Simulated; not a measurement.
**ZrSi in the CrB-type structure**

**The experiment.** The Crystallography Open Database holds a cell as deposited of orthorhombic ZrSi (space group Cmcm), temperature not stated (1969): axes, shortest first, 3.748, 3.764, 9.917 Å, 17.49 Å³/atom.

Method: PBE, scalar-relativistic; no spin polarisation; PAW, 420 eV, 10×10×10 k-mesh, Gaussian smearing of 0.05 eV. The datasets are the program's generated set soft_2.

```xyz
4
Lattice="1.8884 -4.9805 0.0000 1.8884 4.9805 0.0000 0.0000 0.0000 3.7660" Properties=species:S:1:pos:R:3 pbc="T T T"
Zr    1.8884   -3.5347    0.9415
Zr    1.8884    3.5347    2.8245
Si    1.8884   -0.7861    0.9415
Si    1.8884    0.7861    2.8245
```

The start was a prototype's sites filled with these elements; the Crystallography Open Database holds the compound in this structure.

The geometry was relaxed with PBE and stays fixed; the gap of the first row includes a band path, the others are on their meshes. A negative pressure means that the level wants a smaller cell.

```json
{"level": "PBE", "k-mesh": "10×10×10", "gap (eV)": "metal", "P (GPa)": "0.0", "rough cost (core-min)": "–"}
```

**Question.** Give the gap and the pressure for HSE06 (6×6×6).

**Answer.** Gap zero (metallic), pressure -2.3 GPa; cost about 5 core-minutes.

**Question.** And under r²SCAN (10×10×10, 500 eV): gap, pressure?

**Answer.** Gap zero (metallic), pressure -0.7 GPa; cost about 100 core-seconds.

**Question.** Give the gap and the pressure for PBEsol (10×10×10).

**Answer.** Gap zero (metallic), pressure -3.8 GPa; cost roughly 30 core-seconds.

**Question.** What do the gap and the pressure become under LDA (10×10×10)?

**Answer.** Gap zero (metallic), pressure -6.7 GPa; cost of the order of 30 core-seconds.

**Question.** And under PBE with spin–orbit coupling (10×10×10): gap, pressure?

**Answer.** Gap zero (metallic), pressure 0.0 GPa; cost about 4 core-minutes.

**Why the levels differ.**

To first order a pressure P at this geometry moves the equilibrium volume by ΔV/V ≈ P/B0, with B0 = 142 GPa from PBE's equation of state: r²SCAN −0.74/142.3 = −0.5 %, about 17.6 Å³/atom; PBEsol −3.85/142.3 = −2.7 %, about 17.2 Å³/atom; LDA −6.65/142.3 = −4.7 %, about 16.9 Å³/atom; HSE06 −2.26/142.3 = −1.6 %, about 17.4 Å³/atom (from 17.71). These are estimates, not relaxations.

The database's cell has 17.49 Å³/atom; among these estimates HSE06 comes closest.

The pressures rise from LDA over PBEsol to PBE. The gradient terms favour an uneven density and so weaken the binding; PBEsol's are smaller than PBE's, and LDA has none.

**Comparison.** The computed cell (3.766, 3.777, 9.961 Å, 17.71 Å³/atom) differs from the database's by +1.3 % in volume, about +0.4 % in length. PBE usually overestimates volumes by a few per cent.

The hybrid's mesh is coarser. The hybrid's pressure is less tightly converged. Pressures are a third of the stress tensor's trace; costs are rough, on shared cores (Arm Neoverse N1).
